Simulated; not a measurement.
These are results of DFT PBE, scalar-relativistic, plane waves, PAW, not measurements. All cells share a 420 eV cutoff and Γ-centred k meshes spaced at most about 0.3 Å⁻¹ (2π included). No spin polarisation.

These are static total energies at zero pressure.

Compare these two cells of Mg2CdS3, each relaxed at this level.

A.

```xyz
6
Lattice="-1.8837 2.6627 5.6600 1.8837 -2.6627 5.6600 1.8837 2.6627 -5.6600" Properties=species:S:1:pos:R:3 pbc="T T T"
Mg    0.0000    0.0000    7.5411
Mg    0.0000    0.0000    3.7790
Cd    0.0000    0.0000    0.0000
S     1.8837    0.0000    1.9721
S     0.0000    2.6627    3.6879
S     0.0000    2.6627    0.0000
```

B.

```xyz
6
Lattice="3.7640 0.0000 0.0000 -1.8820 3.2598 0.0000 0.0000 0.0000 9.2339" Properties=species:S:1:pos:R:3 pbc="T T T"
Mg    0.0000    2.1732    6.1130
Mg    1.8820    1.0866    3.1209
Cd    0.0000    0.0000    0.0000
S     1.8820    1.0866    7.5910
S     0.0000    2.1732    1.6429
S     0.0000    0.0000    4.6169
```

Problem. Which arrangement of the elements on these sites is preferred, and by what margin?

Solution. B is lower, by 4 meV/atom. The two share one framework of sites and differ in which element sits where. A has Mg and Cd ordered on rock salt sites, space group Immm (No. 71), 18.9 Å³/atom and a gap of 1.47 eV on its mesh; B has Mg and Cd ordered on rock salt sites, space group P-3m1 (No. 164), 18.9 Å³/atom and a gap of 1.69 eV. Counting S atoms around Cd and Mg (those within 1.25 times the shortest such distance or 1.15 times the sum of covalent radii), A and B both have Mg 6, Cd 6. In A, Mg is surrounded by 6 S at 2.61–2.66 Å; Cd is surrounded by 6 S at 2.66–2.73 Å; around S on a site of symmetry mm2 lie 4 Mg at 2.61–2.66 Å and 2 Cd at 2.73 Å; 1 more site not described. In B, around Mg lie 6 S at 2.63–2.64 Å; around Cd lie 6 S at 2.72 Å; S on a site of symmetry 3m has 3 Mg at 2.63 Å and 3 Cd at 2.72 Å; 1 more site not described. Both come from invented guesses. The lowest form computed isn't among them: it has Mg and Cd ordered on wurtzite sites, space group Cmc2_1 (No. 36), 24.0 Å³/atom and lies 57 meV/atom below the best shown.

Kohn–Sham gaps at this level usually fall short of measured ones. Cells relaxed within their symmetry can be saddle points.
